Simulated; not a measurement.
**NiTe2: a single-point run**

Aim: a sound single-point run of NiTe2. The structure is shown as the input types it. The cell is built on a prototype (CdCl2 type) and needn't be the phase found in nature.

Program: an electronic-structure code. Level of theory: density functional or hybrid calculation with the settings of its input, plane waves (as first typed). These are calculated values, not measurements.

3 further runs of the same task are left out: 1 for a known fault of the program, 2 that didn't finish.

## (1) The starting structure

The structure is trigonal, space group R-3m (No. 166). The conventional cell has a = 3.762 Å, b = 3.762 Å, c = 17.390 Å, α = 90.00°, β = 90.00°, γ = 120.00°. Ni (site symmetry -3m) is surrounded by 6 Te at 2.56 Å. Te (site symmetry 3m) is surrounded by 3 Ni at 2.56 Å.

Structure file:

```cif
data_structure
_symmetry_space_group_name_H-M 'R-3m:H'
_symmetry_Int_Tables_number 166
_cell_length_a 3.7624
_cell_length_b 3.7624
_cell_length_c 17.3895
_cell_angle_alpha 90.000
_cell_angle_beta 90.000
_cell_angle_gamma 120.000
_cell_volume 213.18
loop_
_atom_site_label
_atom_site_type_symbol
_atom_site_symmetry_multiplicity
_atom_site_Wyckoff_symbol
_atom_site_fract_x
_atom_site_fract_y
_atom_site_fract_z
_atom_site_occupancy
Ni1 Ni 3 a 0.00000 0.00000 0.00000 1
Te1 Te 6 c 0.00000 0.00000 0.25564 1
```

## (2) Running it

input.yaml reads:

```yaml
crystal:
  lattice:
    - [1.8812090434, 1.0861165476, 5.7965095931]
    - [-1.8812090434, 1.0861165476, 5.7965095931]
    - [0.0, -2.1722330952, 5.7965095931]
  atoms:
    - { symbol: Ni, position: [0.0, 0.0, 0.0] }
    - { symbol: Te, position: [0.2556360969, 0.2556360969, 0.2556360969] }
    - { symbol: Te, position: [0.7443639031, 0.7443639031, 0.7443639031] }
kpoints:
  mp_grid: { grid: [6, 6, 6] }
hamiltonian:
  xc: pbe
scf:
  occupations: { method: fermi_dirac, width: 0.02 }
  n_extra_bands: 4
  max_iter: 53
output:
  forces: true
  stress: true
  eigenvalues: true
basis:
  ecutwfc: 80
```

On the command line:

```
$ dft run input.yaml --threads 4 --pin off --max-ram 3686MiB --backend cpu --events-out ev --progress --plain --runs-dir out
```

Q: Will this input give a usable result? If not, why, and what should change?

The program finished normally, with warnings (cutoff below recommended). It gives a pressure of -113 GPa, which is large.

In the input, basis.ecutwfc is 80. The basis cutoff is far too low: the plane waves can't represent the orbitals near the cores. The potentials' recommended cutoff is 420 eV.

The test: delete basis.ecutwfc (the default then holds).

Run times: of two timed runs behind this (inputs of 3 atoms), the shorter took 2.5 s of wall time and the longer 5.2 s, on 4 threads (processor not recorded). Among them: PBE single point, 5.2 s. The program was a development build.
